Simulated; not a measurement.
Level of theory: DFT PBE, scalar-relativistic, plane waves, PAW. Settings: cutoff 420 eV, Γ-centred meshes spaced at most about 0.3 Å⁻¹ (2π included), Gaussian smearing. No spin polarisation in the final relaxations.

These are static total energies at zero pressure.

Two forms of Al3BP4 were relaxed alike.

1.

```cif
data_structure
_symmetry_space_group_name_H-M 'P-4m2'
_symmetry_Int_Tables_number 115
_cell_length_a 3.6889
_cell_length_b 3.6889
_cell_length_c 10.8397
_cell_angle_alpha 90.000
_cell_angle_beta 90.000
_cell_angle_gamma 90.000
_cell_volume 147.51
loop_
_atom_site_label
_atom_site_type_symbol
_atom_site_symmetry_multiplicity
_atom_site_Wyckoff_symbol
_atom_site_fract_x
_atom_site_fract_y
_atom_site_fract_z
_atom_site_occupancy
Al1 Al 1 a 0.00000 0.00000 0.00000 1
Al2 Al 2 f 0.50000 0.50000 0.26621 1
B1 B 1 d 0.00000 0.00000 0.50000 1
P1 P 2 g 0.50000 0.00000 0.13323 1
P2 P 2 g 0.00000 0.50000 0.40136 1
```

2.

```cif
data_structure
_symmetry_space_group_name_H-M 'I-42m'
_symmetry_Int_Tables_number 121
_cell_length_a 5.2803
_cell_length_b 5.2803
_cell_length_c 10.4855
_cell_angle_alpha 90.000
_cell_angle_beta 90.000
_cell_angle_gamma 90.000
_cell_volume 292.35
loop_
_atom_site_label
_atom_site_type_symbol
_atom_site_symmetry_multiplicity
_atom_site_Wyckoff_symbol
_atom_site_fract_x
_atom_site_fract_y
_atom_site_fract_z
_atom_site_occupancy
Al1 Al 4 d 0.00000 0.50000 0.25000 1
Al2 Al 2 b 0.50000 0.50000 0.00000 1
B1 B 2 a 0.00000 0.00000 0.00000 1
P1 P 8 i 0.71865 0.71865 0.38600 1
```

Question: Which would you expect to be lower, and how large is the difference?

Answer: Cell 2 is lower, by 70 meV/atom. Cell 1 has Al and B ordered on zinc blende sites, space group P-4m2 (No. 115), 18.4 Å³/atom and a gap of 0.97 eV on its mesh; cell 2 has Al and B ordered on zinc blende sites, space group I-42m (No. 121), 18.3 Å³/atom and a gap of 1.14 eV. In cell 1, around Al on a site of symmetry -4m2 lie 4 P at 2.34 Å; B has 4 P at 2.13 Å; P on its first site has 4 Al at 2.34 Å; 2 more sites not described. In cell 2, around Al on a site of symmetry -4 lie 4 P at 2.36 Å; B is surrounded by 4 P at 2.02 Å; P has 1 B at 2.02 Å and 3 Al at 2.36–2.42 Å; 1 more site not described. Both come from invented guesses.

Kohn–Sham gaps at this level usually fall short of measured ones. With atoms moved at random, I-42m came back. Other cells relaxed within their symmetry can be saddle points.

Time and hardware: of two of the runs behind this (PBE cell relaxation; inputs of 8 atoms), the shorter took 63 s of wall time and the longer 73 s, on one thread of Intel Xeon at 2.7 GHz. Launch command: `dft run input.yaml --threads 1 --pin off --max-ram 2560MiB --backend cpu --events-out ev --progress --plain --runs-dir out`. The hosts were shared, so the times are rough. The program was a development build.
